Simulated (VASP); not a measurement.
Set up this calculation in VASP 6.6.1, as the native input.

| Property | Result |
| --- | --- |
| Task | single point |
| Functional | PBE |
| Potentials or basis | VASP PAW PBE potentials, release 64 (Tc_pv, S) |
| Cutoff | 520 eV |
| k mesh | 6 × 6 × 6 |
| Occupations | gaussian, width 0.05 eV |
| Spin | collinear spin, twin_end start |
| Starting moments | [3.17, -0.23, -0.23] μB |
| Hubbard terms | Tc d U = 7.0 eV |
| Dipole correction | no |
| Further INCAR settings | ALGO = Normal; EDIFF = 1e-06; NBANDS = 24 |

The structure of TcS2 lies in POSCAR:

```
TcS2
1.0
    1.8329162900      1.0582347200      5.5415962700
   -1.8329162900      1.0582347200      5.5415962700
    0.0000000000     -2.1164694300      5.5415962700
Tc S
1 2
Direct
    0.0000000000      0.0000000000      0.0000000000
    0.2520000000      0.2520000000      0.2520000000
    0.7480000000      0.7480000000      0.7480000000
```

The cell was built by a generator and needn't be a form met in nature.

One way to write it, as run:

INCAR

```
ALGO = Normal ; EDIFF = 1E-6
ENCUT = 520 ; GGA = PE
ISIF = 2 ; ISMEAR = 0
ISPIN = 2 ; LASPH = True
LCHARG = False ; LDAU = True
LDAUJ = 0 0 ; LDAUL = 2 -1
LDAUPRINT = 1 ; LDAUTYPE = 2
LDAUU = 7 0 ; LMAXMIX = 4
LORBIT = 11 ; LREAL = False
LWAVE = False ; MAGMOM = 3.17 -0.23 -0.23
NBANDS = 24 ; NELM = 150
PREC = Accurate ; SIGMA = 0.05
```

KPOINTS

```
k-points
0
Gamma
  6 6 6
```

Potentials or basis: VASP PAW PBE potentials, release 64 (Tc_pv, S).

Launch:

```bash
$ cat potpaw_PBE.64/Tc_pv/POTCAR potpaw_PBE.64/S/POTCAR > POTCAR
$ mpirun -np 1 vasp_std > vasp.out
```

It gave:

```
Pressure                                              : 0.1 GPa
Largest force                                         : 0.165 eV/Å
Band gap on the k mesh                                : 0.69 eV, indirect (least direct gap 1.20 eV)
Net moment                                            : 3.00 μB per cell
Site moments                                          : Tc +3.42; S -0.17 μB
Valence electrons inside the program's atomic spheres : Tc 11.51; S 3.70
```

Run time: 7.9 min on 1 thread of AMD EPYC 7R43 64-Core Processor (Zen 3), with other jobs on the host, peak memory 0.39 GiB.
